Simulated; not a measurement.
**Ag started midway between two neighbours in rocksalt MgSe, 65 atoms, charge 0**

All numbers come from an electronic-structure code (PAW, plane waves, no spin–orbit coupling) at the single k point (¼, ¼, ¼) without its symmetry partners. The atoms were relaxed with PBEsol in a fixed cell; other functionals are single points on those atoms unless said otherwise. The valence top and gap of the host come from its small cell on a dense mesh, with the band extrema sought between the mesh points, lined up by the mean potential, PBEsol gap 1.78 eV, r²SCAN gap 2.50 eV.

Cell: a = 10.899 Å, b = 10.899 Å, c = 10.899 Å, α = 90.00°, β = 90.00°, γ = 90.00°.

Nearest atoms after relaxation, from the placed atom (for vacancies from the middle of the vacant sites): Se at 2.53 Å, Se at 2.54 Å, Se at 2.54 Å, Se at 2.54 Å, Mg at 2.67 Å, Mg at 2.67 Å, Mg at 2.67 Å, Mg at 2.70 Å.

Chemical potentials μ are those of reference phases of the elements at zero temperature by the same functional (the usual solids, diamond for C, grey Sn, and the molecules H2, N2, O2, F2, Cl2, Br2 and S8).

| functional | E(defect) − E(host) − Σ nμ + q·E_VBM (eV) | monopole (eV) | alignment (eV) | formation energy at E_F = VBM (eV) | moment (μB) | wall time, shared host |
| --- | --- | --- | --- | --- | --- | --- |
| PBEsol | 3.19 | 0.00 | 0.00 | 3.19 | 0.9 | 34 s on NVIDIA GB300 (relaxation) |

(1) Estimate the formation energy and moment that r²SCAN gives on these atoms.

r²SCAN one-electron levels near the gap (the ten most localised at most), from the host's valence top:

| level (eV) | spin | filling | atoms sharing it | element of the atom with most weight |
| --- | --- | --- | --- | --- |
| -0.29 | down | 1.00 | 34.1 | spread |
| -0.29 | up | 1.00 | 34.2 | spread |
| -0.25 | up | 1.00 | 32.3 | spread |
| -0.25 | up | 1.00 | 32.5 | spread |
| -0.24 | down | 1.00 | 32.2 | spread |
| -0.24 | down | 1.00 | 32.4 | spread |
| -0.01 | up | 1.00 | 37.6 | spread |
| -0.01 | up | 1.00 | 37.6 | spread |
| 0.00 | down | 1.00 | 37.5 | spread |
| 0.00 | down | 1.00 | 37.5 | spread |

All elements are taken at their own reference at once; growth conditions shift these energies, within the limits that competing phases set.

One k point and a cell of this size can leave errors of several tenths of an eV in such numbers.

## Answers

(1) 4.06 eV at E_F = VBM, moment 1.0 μB.
